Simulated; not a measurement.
An input:

```yaml
crystal:
  lattice:
    - [0.0, 2.4534603088, 2.4534603088]
    - [2.4534603088, 0.0, 2.4534603088]
    - [2.4534603088, 2.4534603088, 0.0]
  atoms:
    - { symbol: Ni, position: [0.125, 0.125, 0.125] }
    - { symbol: Ni, position: [0.875, 0.875, 0.875] }
hamiltonian:
  xc: pbesol
  pseudopotentials:
    kind: paw
    paw:
      Ni: "pseudopotentials/Ni.paw"
basis:
  ecutwfc: 420
  fft_grid_basis: typed
kpoints:
  mp_grid: { grid: [11, 11, 11], shift: [0, 0, 0] }
magnetization:
  spin_polarized: false
scf:
  occupations: { method: fermi_dirac, width: 0.1 }
relax:
  max_steps: 60
  f_tol: 0.01
  cell: {}
```

and its output:

```
Warning: the record states the generating functional pbe (its physics header spells it `PBE`), which answers neither for hamiltonian.xc's functional nor for the pbesol family's — results may be inconsistent (PPs are generated against a specific XC)
Engine: dft, aarch64-unknown-linux-gnu
Pseudopotentials: kind: paw
Pseudopotential: Ni, paw, valence charge 18, recommended cutoff 420 eV (normal) 
Functional definition: PBEsol
  exchange = pbesol_x
  correlation = pbesol_c
Crystal: 2 atoms, lattice volume = 29.537 Å³
Basis set: ecut = 420 eV, 561 PW (Γ), exchange–correlation on 48×48×48 points (8 copies of the dense FFT grid, shifted against one another)
Bands: 22, of which v1, the nominal top of the filled ones, is band 18 counted from 1 (17 counted from 0)
Symmetry: 48 space group operations
Space group: Fd-3m (ITA 227), of the structure as read, at distance tolerance 3.1e-5 Å
k-points: 56 of 1331
Non-local potential: Ni, projectors of the file, l = 0: 3, l = 1: 2, l = 2: 3, l = 3: 1
PAW form: soft (Blöchl's): semilocal exchange-correlation on the pseudo side does not see the compensation charge
PAW frozen core: Ni, regenerated for the run's functional, and the local potential with it (the file was generated under x = pbe(κ = 0.804, μ = 0.2195149727645171), c = pbe(β = 0.06672455060314922))
PAW one-centre angular grid: Ni, 590 points (default); XC on 64 Gauss nodes
Initial density: superposition of atomic densities (neutral atoms: chi_scale 0, normalization atom), corrected by the library's trained network
Initial wavefunctions: pseudopotential atomic-orbital guess
Functional: x = pbesol(κ = 0.804, μ = 0.12345679012345678), c = pbesol(β = 0.046)
SCF iter   1: F=—  HF=-11607.143298 eV  |F-HF|=—  |Δ(HF+E_count)|=         —  Δρ=2.04e-2  dr2=5.90e-2  ethr=1.77e-3  ⟨swp⟩=5.6  Hψ=4650  notcnv=0
SCF iter   2: F=—  HF=-11607.162641 eV  |F-HF|=—  |Δ(HF+E_count)|=   1.93e-2  Δρ=3.24e-2  dr2=1.62e-1  ethr=1.64e-4  ⟨swp⟩=2.0  Hψ=2746  notcnv=0
SCF iter   3: F=—  HF=-11607.133724 eV  |F-HF|=—  |Δ(HF+E_count)|=   2.89e-2  Δρ=5.14e-3  dr2=4.16e-3  ethr=1.64e-4  ⟨swp⟩=3.0  Hψ=2452  notcnv=0
SCF iter   4: F=—  HF=-11607.132945 eV  |F-HF|=—  |Δ(HF+E_count)|=   7.80e-4  Δρ=5.46e-4  dr2=4.95e-5  ethr=1.16e-5  ⟨swp⟩=2.2  Hψ=2055  notcnv=0
SCF iter   5: F=—  HF=-11607.132937 eV  |F-HF|=—  |Δ(HF+E_count)|=   7.57e-6  Δρ=7.27e-5  dr2=8.40e-7  ethr=1.38e-7  ⟨swp⟩=2.0  Hψ=1827  notcnv=0
SCF iter   6: F=-11607.132937 eV  HF=-11607.132937 eV  |F-HF|=4.59e-9  |Δ(HF+E_count)|=   2.02e-7  Δρ=5.14e-6  dr2=3.77e-9  ethr=2.78e-10  ⟨swp⟩=4.9  Hψ=4846  notcnv=0
SCF 1 converged in 6 iterations: F = -11607.132937 eV  dr2 = 3.77e-9
relax step   1: F+E_penalty+E_count = -11607.13293714 eV  Δ(F+E_penalty+E_count) = +0.000e0 eV  max|allowed force component| = 1.388e-17 eV/Å  Δτ_max = 0.0000 Å  P = +7.213 GPa  Ω = 29.537 Å³  (6 SCF iters, dr2 threshold 1.00e-7 eV, accepted)
Crystal: 2 atoms, lattice volume = 30.472 Å³
...
Initial wavefunctions: pseudopotential atomic-orbital guess (no wavefunctions were taken with the density)
iter 1 solved again at ethr=9.82e-8 eV; its pass at ethr=3.10e-3 eV (dr2=3.54e-5 eV) is discarded
SCF iter   1: F=—  HF=-11607.170162 eV  |F-HF|=—  |Δ(HF+E_count)|=         —  Δρ=9.55e-4  dr2=6.31e-6  ethr=9.82e-8  ⟨swp⟩=3.0  Hψ=8391  notcnv=0
SCF iter   2: F=—  HF=-11607.170731 eV  |F-HF|=—  |Δ(HF+E_count)|=   5.69e-4  Δρ=2.33e-4  dr2=1.04e-5  ethr=1.75e-8  ⟨swp⟩=2.0  Hψ=1833  notcnv=0
SCF iter   3: F=—  HF=-11607.170731 eV  |F-HF|=—  |Δ(HF+E_count)|=   3.02e-7  Δρ=1.97e-4  dr2=6.01e-6  ethr=1.75e-8  ⟨swp⟩=2.1  Hψ=2021  notcnv=0
SCF iter   4: F=—  HF=-11607.170734 eV  |F-HF|=—  |Δ(HF+E_count)|=   2.51e-6  Δρ=2.85e-5  dr2=1.16e-7  ethr=1.67e-8  ⟨swp⟩=2.6  Hψ=1717  notcnv=0
SCF iter   5: F=—  HF=-11607.170731 eV  |F-HF|=—  |Δ(HF+E_count)|=   2.98e-6  Δρ=1.14e-5  dr2=1.88e-8  ethr=3.23e-10  ⟨swp⟩=2.0  Hψ=1826  notcnv=0
SCF iter   6: F=—  HF=-11607.170731 eV  |F-HF|=—  |Δ(HF+E_count)|=   2.87e-9  Δρ=1.29e-6  dr2=2.46e-10  ethr=5.23e-11  ⟨swp⟩=2.0  Hψ=1745  notcnv=0
SCF iter   7: F=-11607.170731 eV  HF=-11607.170731 eV  |F-HF|=9.09e-12  |Δ(HF+E_count)|=  5.82e-11  Δρ=1.34e-7  dr2=2.68e-12  ethr=1.00e-12  ⟨swp⟩=4.6  Hψ=6850  notcnv=0
SCF 5 converged in 7 iterations: F = -11607.170731 eV  dr2 = 2.68e-12
relax step   5: F+E_penalty+E_count = -11607.17073067 eV  Δ(F+E_penalty+E_count) = -6.412e-4 eV  max|allowed force component| = 1.758e-16 eV/Å  Δτ_max = 0.0000 Å  P = +0.024 GPa  Ω = 31.307 Å³  stress off target by 2.43e-2 GPa  SCF on the basis re-selected at this cell (its energy is not comparable with the rows above)  (7 SCF iters)
basis re-selected at this cell: Δ(F+E_penalty+E_count) = -6.412e-4 eV, ΔP = +0.010 GPa vs the last step (what re-selecting the basis moved, of the pressure what is left beyond the Pulay correction that the steps carried, after the strain that the cell walked since its last selection, with what the two solves' SCF thresholds leave and, on support functions, any second-order correction that the steps lacked; it is no measure of the basis error at this ecutwfc). This SCF's stress stands 2.43e-2 GPa from its target on what of the cell is left free (relax.cell.stress_tol is 5.00e-2 GPa) and its largest allowed force component is 1.76e-16 eV/Å (relax.f_tol is 1.00e-2 eV/Å): within both
SCF converged after 7 iterations
Free energy (F): -11607.170731 eV
Harris-Foulkes:  -11607.170731 eV  (|F-HF|=9.09e-12)
Internal energy: -11606.963720 eV  (E = F + TS)
E sigma→0 (E₀):  -11607.067226 eV
Entropy (-TS):   -0.207010 eV (-103.505 meV/atom)
Fermi energy:    11.000527 eV
--- Per-component energies (eV) ---
  E_band       = -817.216760
  E_kinetic    = 565.034240
  E_local      = -8745.100862  (includes V_loc(G=0)·N_el)
  E_nonlocal   = 1279.859688
  E_hartree    = 3676.711684
  E_xc         = -165.616086
  E_vxc        = -214.223226  (∫ρ·V_xc dr)
  E_paw        = -3194.887223  (= ΣΔE_a)
  E_vpaw       = -1056.210870  (= ΣTr[D̂ρ^β])
  E_aug_tail   = 0.001089  (compensation charges beyond the density's cutoff)
  E_ewald      = -5023.360829
  E_core_change = 0.394578  (= ΣΔE_core)
  E_smearing   = -0.207010  (= −TS)
  E_closure    = 0.000000  (closes the sum)
  Σ components = -11607.170731   (vs F -11607.170731, Δ=0.00e0)
--- Forces (eV/Å), atoms counted from 1 ---
  atom   1  Ni     0.00000000     0.00000000     0.00000000
  atom   2  Ni    -0.00000000    -0.00000000    -0.00000000
  max |Σ_I F_I| component: 3.70e-17 eV/Å
--- Stress (GPa, compression-positive) ---
        0.024313       0.000000       0.000000
        0.000000       0.024313       0.000000
        0.000000       0.000000       0.024313
  P = ⅓ Tr σ = 0.0243 GPa (0.243 kbar)
--- Relaxed structure (4 steps of the walk, 4 accepted, 1 SCFs on fresh bases) ---
  F+E_penalty+E_count = -11607.17073067 eV   max|allowed force component| = 1.758e-16 eV/Å   (the final SCF, on the basis selected at the relaxed cell)
  cell:  # Å, volume = 31.3069 Å³
    - [8.025210951810555e-34, 2.5015151266436786, 2.5015151266436786]
    - [2.5015151266436786, 2.3908440960602275e-33, 2.5015151266436786]
    - [2.5015151266436786, 2.5015151266436786, 1.0477358742641556e-33]
  atoms:
    - { symbol: Ni, position: [0.125, 0.125, 0.125] }
    - { symbol: Ni, position: [0.875, 0.875, 0.875] }
```

The PBEsol relaxation behind this (2 atoms in its input) took 5.2 s of wall time on 2 threads of Arm Neoverse V1. The host was shared with other jobs. The program was a development build.
